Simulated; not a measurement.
# NaSbTe2: a single-point run

The task is a single-point run on NaSbTe2. The structure is shown as the input types it. The cell is built on a prototype (ordering on rocksalt) and needn't be the phase found in nature.

Method: density functional or hybrid calculation with the settings of its input, plane waves (as first typed).

4 further runs of the same task are left out: 3 for a known fault of the program, 1 that didn't finish.

### 1 Starting point

Symmetry: P4/mmm, No. 123, tetragonal system. Conventional cell: a = 4.416 Å, b = 4.416 Å, c = 6.188 Å, α = 90.00°, β = 90.00°, γ = 90.00°. Na (site symmetry 4/mmm) is surrounded by 6 Te at 3.09 to 3.12 Å. Around Te (site symmetry 4/mmm) lie 2 Na at 3.09 Å and 4 Sb at 3.12 Å. Sb (site symmetry 4/mmm) has 6 Te at 3.09 to 3.12 Å as nearest neighbours. Around Te (site symmetry 4/mmm) lie 2 Sb at 3.09 Å and 4 Na at 3.12 Å.

Structure file:

```
Na Te Sb
1.0
     4.41604    0.00000    0.00000
     0.00000    4.41604    0.00000
     0.00000    0.00000    6.18774
Na Te Sb
1 2 1
Direct
  0.00000 0.00000 0.00000
  0.00000 0.00000 0.50000
  0.50000 0.50000 0.00000
  0.50000 0.50000 0.50000
```

### 2 The calculation

input.yaml reads:

```yaml
crystal:
  lattice:
    - [4.4160375956, 0.0, 0.0]
    - [0.0, 4.4160375956, 0.0]
    - [0.0, 0.0, 6.1877449997]
  atoms:
    - { symbol: Na, position: [0.0, 0.0, 0.0] }
    - { symbol: Te, position: [0.0, 0.0, 0.5] }
    - { symbol: Sb, position: [0.5, 0.5, 0.5] }
    - { symbol: Te, position: [0.5, 0.5, 0.0] }
kpoints:
  mp_grid: { grid: [4, 4, 4] }
hamiltonian:
  xc: pbe
scf:
  occupations: { method: gaussian, width: 1.5 }
  n_extra_bands: 5
output:
  forces: true
  stress: true
  eigenvalues: true
```

Started as:

```sh
dft run input.yaml --threads 4 --pin off --max-ram 3686MiB --backend cpu --events-out ev --progress --plain --runs-dir out
```

Q: Will this input give a usable result? If not, why, and what should change?

The run converged and reported no error. Convergence says nothing about whether the input makes sense.

Look at the input: scf.occupations.method is gaussian; scf.occupations.width is 1.5. Occupations are smeared over electronvolts, wider than many features of the bands.

The test: set scf.occupations.method to fermi_dirac and scf.occupations.width to 0.02.

Of two timed runs behind this (inputs of 4 atoms), the shorter took 2.4 s of wall time and the longer 3.5 s, on 4 threads (processor not recorded). Of these: PBE single point, 3.5 s. The program was a development build.
